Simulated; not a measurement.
How an unstable TiCuH3 structure lowers its energy

Computed with DFT PBE, scalar-relativistic, plane waves, PAW. Settings: cutoff 420 eV, Γ-centred meshes no coarser than 0.19 Å⁻¹ for metals and 0.3 Å⁻¹ for insulators (2π included), Gaussian smearing.

The start was the cubic perovskite type (Pm-3m, No. 221), relaxed within its symmetry. A cell of 5 atoms (1 times the primitive one) was then disturbed at random, relaxed without symmetry and relaxed once more on a fine mesh. The k mesh leaves about 4 meV/atom of noise in metals.

Before:

```cif
data_structure
_symmetry_space_group_name_H-M 'Pm-3m'
_symmetry_Int_Tables_number 221
_cell_length_a 3.3370
_cell_length_b 3.3370
_cell_length_c 3.3370
_cell_angle_alpha 90.000
_cell_angle_beta 90.000
_cell_angle_gamma 90.000
_cell_volume 37.16
loop_
_atom_site_label
_atom_site_type_symbol
_atom_site_symmetry_multiplicity
_atom_site_Wyckoff_symbol
_atom_site_fract_x
_atom_site_fract_y
_atom_site_fract_z
_atom_site_occupancy
Ti1 Ti 1 a 0.00000 0.00000 0.00000 1
Cu1 Cu 1 b 0.50000 0.50000 0.50000 1
H1 H 3 c 0.00000 0.50000 0.50000 1
```

After:

Space group P4mm (No. 99). a = 2.903 Å, b = 2.903 Å, c = 4.443 Å, α = 90.00°, β = 90.00°, γ = 90.00°
| atom | site | symmetry | x | y | z |
| --- | --- | --- | --- | --- | --- |
| Ti | 1a | 4mm | 0.0000 | 0.0000 | 0.8910 |
| Cu | 1b | 4mm | 0.5000 | 0.5000 | 0.3769 |
| H | 2c | 2mm. | 0.0000 | 0.5000 | 0.6155 |
| H | 1b | 4mm | 0.5000 | 0.5000 | 0.0010 |

Task: Is this a distortion of the same structure or a reconstruction, and what lowers the energy?

Result: A reconstruction, from Pm-3m (No. 221) to P4mm (No. 99). Each Ti has on average 4 Ti contacts in place of 6, shorter on average (3.34 → 2.90 Å); Cu–Cu bonds form, at 2.90 Å where the closest pair was 3.34 Å apart; each Cu has on average 5 H contacts in place of 6, longer on average (1.67 → 1.77 Å); H–Ti bonds form, at 1.90 Å where the closest pair was 2.36 Å apart.

Task: What does it gain?

Result: 187 meV/atom, with the volume going from 7.43 to 7.49 Å³/atom. Against the elements the energy goes from 0.12 to -0.07 eV/atom.

Cost: 4 runs of about 10 core-minutes in all, on Arm Neoverse V1 (shared hosts).